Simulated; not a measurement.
# WO3 (ReO3 type): a single-point run

Wanted: a converged single-point run for WO3 (ReO3 type), and a check of what comes out. The structure is shown as the input types it.

Computed with an electronic-structure code (Kohn-Sham DFT, with the functional, basis and potentials that each input names, unless a step's input says otherwise).

## 1. Starting point

It takes space group Pm-3m (No. 221, cubic). The conventional cell has a = 3.826 Å, b = 3.826 Å, c = 3.826 Å, α = 90.00°, β = 90.00°, γ = 90.00°. W (site symmetry m-3m) has 6 O at 1.91 Å in its first shell of neighbours. O (site symmetry 4/mmm) is surrounded by 2 W at 1.91 Å.

As a file:

```
W O
1.0
     3.82615    0.00000    0.00000
     0.00000    3.82615    0.00000
     0.00000    0.00000    3.82615
W O
1 3
Cartesian
  0.0000 0.0000 0.0000
  1.9131 0.0000 0.0000
  0.0000 0.0000 1.9131
  0.0000 1.9131 0.0000
```

## 2. Running it

The input, input.yaml:

```yaml
crystal:
  lattice:
    - [3.8261531403, 0.0, 0.0]
    - [0.0, 3.8261531403, 0.0]
    - [0.0, 0.0, 3.8261531403]
  atoms:
    - { symbol: W, position: [0.0, 0.0, 0.0] }
    - { symbol: O, position: [0.5, 0.0, 0.0] }
    - { symbol: O, position: [0.0, 0.0, 0.5] }
    - { symbol: O, position: [0.0, 0.5, 0.0] }
basis:
  ecutwfc: 420
  ecutrho_ratio: 4
kpoints:
  mp_grid: { grid: [8, 8, 8] }
hamiltonian:
  xc: pbe96
scf:
  occupations: { method: gaussian, width: 0.05 }
  max_iter: 75
output:
  forces: true
  stress: true
```

Started as:

```bash
> dft run input.yaml --threads 2 --pin off --max-ram 2662MiB --backend cpu --events-out ev --progress --plain --runs-dir out
```

Output:

```text
Error: YAML parse error: error: line 17 column 7: hamiltonian.xc: unknown variant `pbe96`, expected one of `lda`, `lda-pw`, `pw92`, `pbe`, `pbesol`, `rpbe`, `revpbe`, `blyp`, `pbe0`, `revpbe0`, `b3lyp`, `b3lyp5`, `hse06`, `wpbeh`, `hiss`, `lc_wpbe`, `cam_b3lyp`, `hf`, `r2scan`, `r2scanh`, `r2scan0`, `r2scan50`
  --> <input>:17:7
   |
15 |   mp_grid: { grid: [8, 8, 8] }
16 | hamiltonian:
17 |   xc: pbe96
   |       ^ hamiltonian.xc: unknown variant `pbe96`, expected one of `lda`, `lda-pw`, `pw92`, `pbe`, `pbesol`, `rpbe`, `revpbe`, `blyp`, `pbe0`, `revpbe0`, `b3lyp`, `b3lyp5`, `hse06`, `wpbeh`, `hiss`, `lc_wpbe`, `cam_b3lyp`, `hf`, `r2scan`, `r2scanh`, `r2scan0`, `r2scan50`
18 | scf:
19 |   occupations: { method: gaussian, width: 0.05 }
   |
```

It took 0.02 s on 2 threads of Arm Neoverse V2, shared host; peak memory 0.021 GiB.

## 3. What went wrong

The program refused the input before any cycle. The line that matters: «line 17 column 7: hamiltonian.xc: unknown variant `pbe96`, expected one of `lda`, `lda-pw`, `pw92`, `pbe`, `pbesol`, `rpbe`, `revpbe`, `blyp`, ...»

The suspect setting: hamiltonian.xc is pbe96. The functional or method isn't one that the program knows by that name.

What to do: set hamiltonian.xc to pbe. Any name on the list would pass the check; a listed functional of a like name need not be the same functional.

## 4. The mended run

Besides the cure, the input differs in scf.max_iter, output requests.

input.yaml: that of step 2 with these lines changed.

```diff
@@ -16,6 +16,5 @@
 hamiltonian:
-  xc: pbe96
+  xc: pbe
 scf:
   occupations: { method: gaussian, width: 0.05 }
-  max_iter: 75
 output:
@@ -23 +22,2 @@
   stress: true
+  eigenvalues: true
```

Started as:

```bash
> dft run input.yaml --threads 2 --pin off --max-ram 2662MiB --backend cpu --events-out ev --progress --plain --runs-dir out
```

The main lines of its log:

```text
[...]
Basis set: ecut = 420 eV, 1045 PW (Γ), exchange–correlation on 54×54×54 points (8 copies of the dense FFT grid, shifted against one another)
[...]
k-points: 35 of 512
[...]
SCF iter   1: F=—  HF=-12088.265116 eV  |F-HF|=—  |Δ(HF+E_count)|=         —  Δρ=3.27e-3  dr2=1.19e-3  ethr=1.77e-3  ⟨swp⟩=5.9  Hψ=3466  notcnv=0
preconditioner: auto → Resta (q_TF=auto, 2.485 Å⁻¹)  ε∞=5.7  [insulator: Δε(μ)=0.638 eV  Ē_g=11.169 eV  σ=0.050 eV  W_gap=1.00  n_scr=18 (ndim 8)  ℏωp=24.3 eV  f_vac=0.201  D(μ)=0.00/eV (n_scr^D=0)  ε∞_Penn≈5.7]
SCF iter   2: F=—  HF=-12088.265237 eV  |F-HF|=—  |Δ(HF+E_count)|=   1.21e-4  Δρ=1.67e-3  dr2=3.10e-4  ethr=3.72e-6  ⟨swp⟩=2.0  Hψ=1565  notcnv=0
[...]
SCF iter   5: F=—  HF=-12088.264122 eV  |F-HF|=—  |Δ(HF+E_count)|=   1.05e-3  Δρ=3.67e-5  dr2=4.33e-7  ethr=4.83e-9  ⟨swp⟩=2.9  Hψ=1311  notcnv=0
SCF iter   6: F=-12088.264123 eV  HF=-12088.264123 eV  |F-HF|=2.35e-8  |Δ(HF+E_count)|=   2.83e-7  Δρ=1.10e-5  dr2=6.02e-8  ethr=3.13e-10  ⟨swp⟩=3.2  Hψ=2965  notcnv=0
[...]
SCF converged after 6 iterations
Free energy (F): -12088.264123 eV
[...]
E sigma→0 (E₀):  -12088.264123 eV
Fermi energy:    6.185567 eV
[...]
  P = ⅓ Tr σ = -0.0003 GPa (-0.003 kbar)
[...]
```

Run time: 1.1 s. Hardware: 2 threads of Arm Neoverse V2, shared host; peak memory 0.32 GiB.

## 5. Outcome

| quantity | value |
| --- | --- |
| first try | refused |
| cause | unknown functional or method |
| second try | converged, 6 SCF cycles |
| energy (zero set by the potentials) | -12088.2641 eV |
| pressure | 0.00 GPa |
| gap on the mesh | 0.63 eV |
| largest force | 0.000 eV/Å |

In words: The second try converges in 6 SCF cycles. The gap of the reference lacks spin-orbit coupling, though the cell holds W.

These are semilocal Kohn-Sham gaps, which aren't the measured quantity. Such gaps usually fall short of the measured ones.
